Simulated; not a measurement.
Two states of Ba3Cu2W2O12

```xyz
19
Lattice="-2.7426 2.7468 4.2708 5.4445 -0.0018 -0.0251 2.7391 8.1743 -4.2306" Properties=species:S:1:pos:R:3 pbc="T T T"
Ba    2.7625    5.4609   -2.1190
Ba    5.4956    8.2081   -2.0785
Ba    2.7039    5.4378    2.1145
Cu    5.4009   10.8501    0.0136
Cu    5.4054    5.4068   -0.0203
W     2.7050    2.6743   -0.0528
W     2.7074    8.1519    0.0734
O     1.4389    1.2398    0.0080
O     1.4767    6.7810    0.0155
O     4.0979    1.4911   -0.0205
O     4.1840    6.9254    0.0283
O     3.9807    4.1711    0.0014
O     3.9451    9.6235    0.0074
O     1.3311    3.9562    0.0382
O     1.2796    9.3979    0.0171
O     2.7328    8.2153   -1.8273
O    -0.0323    5.4609    2.3726
O     5.4291    5.4300   -2.3742
O     2.6484    2.7129    1.8487
```

Level: PBE, with U_eff = 2.31 eV on Cu d (all-electron-ortho-atomic projectors); 420 eV; 4×4×2 (shifted by 0, 0.5, 0 steps) mesh; fermi-dirac occupations (width 0.0598 eV); the program, fixed geometry.

State A: Cu4 up, Cu5 down, O8 up, O19 up (collinear spin). State B: Cu4 down, Cu5 up, O19 up (collinear spin).

Q: Compare the two self-consistent states.

A: State A is lower by 1.5 meV an atom at zero smearing. So small a gap isn't resolved on this mesh where a state is a metal.

| state | free energy (meV/atom) | largest moment in a small sphere (μB) | net moment (μB/cell) | gap on mesh (eV) | pressure (GPa) | largest force (eV/Å) |
| --- | --- | --- | --- | --- | --- | --- |
| A | 0.0 | 0.70 | 1.83 | metal | 11.6 | 4.23 |
| B | 1.3 | 0.65 | 1.78 | metal | 11.6 | 4.34 |

Origin: a cell with a point defect, so it need not be a known compound. Caveats: the k mesh is coarse if the cell is a metal; atoms or cell far from equilibrium.

Time and hardware: of two timed runs behind this (inputs of 19 atoms), the shorter took 66 s of wall time and the longer 67 s, on 4 threads (processor not recorded). The program was a development build.
